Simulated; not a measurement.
**Si2Se polymorphs, one row open**

The calculation used DFT PBE, scalar-relativistic, plane waves, PAW. Settings: cutoff 420 eV, Γ-centred meshes spaced at most about 0.3 Å⁻¹, and about 0.25 Å⁻¹ or finer for metals (2π included), Gaussian smearing. No spin polarisation.

Temperature and zero-point effects are left out. Rows are sorted by volume; energies count from the lowest form computed. Coordination counts Se atoms around Si (those within 1.25 times the shortest such distance or 1.15 times the sum of covalent radii; a plus sign parts nearer from farther groups; the shortest distance is added where it is long for a bond; a slash parts the counts of unlike sites). The table shows 7 of 11 forms computed.

| row | form | source | atoms | coordination | V (Å³/atom) | gap on mesh (eV) | ΔE (meV/atom) |
| --- | --- | --- | --- | --- | --- | --- | --- |
| 1 | Fd-3m | invented | 6 | Si 6 from 3.1 Å | 17.5 | 0 | ? |
| 2 | P6_3/mmc | invented | 6 | Si 5/6 from 3.1 Å | 18.1 | 0 | 551 |
| 3 | AlB2 type, P6/mmm | invented | 3 | Si 6 from 3.1 Å | 19.2 | 0 | 319 |
| 4 | P-6m2 | invented | 3 | Si 3 | 19.6 | 0 | 535 |
| 5 | C2/m | invented | 6 | Si 1/2+1 | 20.7 | 0 | 0 |
| 6 | Cm | invented | 6 | Si 1/2/5+3 from 3.8 Å | 27.7 | 0.51 | 47 |
| 7 | P4_2/mmc | invented | 6 | Si 2 | 33.6 | 0 | 803 |

The cell of row 1:

```cif
data_structure
_symmetry_space_group_name_H-M 'P 1'
_symmetry_Int_Tables_number 1
_cell_length_a 5.2919
_cell_length_b 5.2919
_cell_length_c 5.2919
_cell_angle_alpha 60.000
_cell_angle_beta 60.000
_cell_angle_gamma 60.000
_cell_volume 104.79
loop_
_atom_site_label
_atom_site_type_symbol
_atom_site_fract_x
_atom_site_fract_y
_atom_site_fract_z
_atom_site_occupancy
Si1 Si 0.12500 0.62500 0.12500 1
Si2 Si 0.12500 0.12500 0.62500 1
Si3 Si 0.62500 0.12500 0.12500 1
Si4 Si 0.12500 0.12500 0.12500 1
Se1 Se 0.75000 0.75000 0.75000 1
Se2 Se 0.50000 0.50000 0.50000 1
```

Q: Estimate the missing energy, and say where the row ranks.

A: 0.59 eV/atom, which puts it above row 2 and below row 7. Counting Se atoms around Si, row 1 has Si 6 from 3.1 Å and the lowest form (row 5) has Si 1/2+1. The lowest form (row 5) holds Si–Si nets (shortest 2.34 Å); in row 1 the shortest Si–Si distance is 2.65 Å, near bonding range too.

An observed structure of this formula, if there is one, may be missing.

Weakly bound directions are ill-defined at this level, which has no dispersion term (Cm), and this can change margins and order among such cells. Kohn–Sham gaps at this level usually fall short of measured ones. Cells relaxed within their symmetry can be saddle points. Some structure types and database cells were kept out of the candidates from the start, so a known form may be missing.
